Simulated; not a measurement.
**G0W0 run on ZrO$_{2}$ (Fm-3m)**

Level of theory: G0W0@PBE, plasmon-pole screening, norm-conserving pseudopotentials (unnamed-code-dev).

The input was:

```yaml
crystal:
  lattice:
    - [0.0, 2.4704, 2.4704]
    - [2.4704, 0.0, 2.4704]
    - [2.4704, 2.4704, 0.0]
  atoms:
    - { symbol: Zr, position: [0.0, 0.0, 0.0] }
    - { symbol: O, position: [0.25, 0.25, 0.25] }
    - { symbol: O, position: [0.75, 0.75, 0.75] }
basis:
  precision: f64
  xc_grid: 2
kpoints:
  mp_grid: { grid: [4, 4, 4], shift: [0, 0, 0] }
hamiltonian:
  xc: pbe
  dispersion: none
  pseudopotentials: { kind: nc }
magnetization:
  spin_polarized: false
scf:
  lower_state_search: "off"
  max_iter: 200
  occupations: { method: fixed }
  convergence: { dr2_threshold: "1e-10 eV" }
output: {}
gw:
  n_empty_bands: 194
  ecut_chi: 200
  qp_bands: [v1, c1]
```

Linearised quasiparticle energies, zero at the top filled Kohn-Sham level among these points. VB is the top filled band, CB the lowest empty one. Points in brackets are given in fractions of the reciprocal vectors. The wave cutoff came out at 1240 eV.

```tsv
k	band	ε_KS (eV)	Σx − Vxc (eV)	Σc (eV)	Z	ε_QP (eV)
Γ	VB	-0.56	-4.99	4.28	0.79	-1.13
Γ	CB	3.60	6.32	-5.38	0.84	4.39
(0, -0.5, -0.5)	VB	0.00	-4.84	4.28	0.79	-0.45
```

The gap (from k = (0, -0.5, -0.5) to Γ) opens from 3.60 eV to 4.83 eV.

Electronic (ion-clamped) dielectric constant on this mesh, from the head of the inverse dielectric matrix: 5.5.

With norm-conserving pseudopotentials the core–valence exchange is only approximate, which can shift gaps by tenths of an eV and RPA lattice constants by most of a per cent. The cell is a model at fixed atoms and needn't be the relaxed known crystal. Spin-orbit coupling is left out. The mesh is coarse, so these are values at the stated settings, not converged ones. Band sums or response are cut, so the gap isn't at its basis limit. The gap is read on the mesh, and the crystal's band edges can lie off it. Meshes this coarse can overestimate the dielectric constant by a tenth and more.
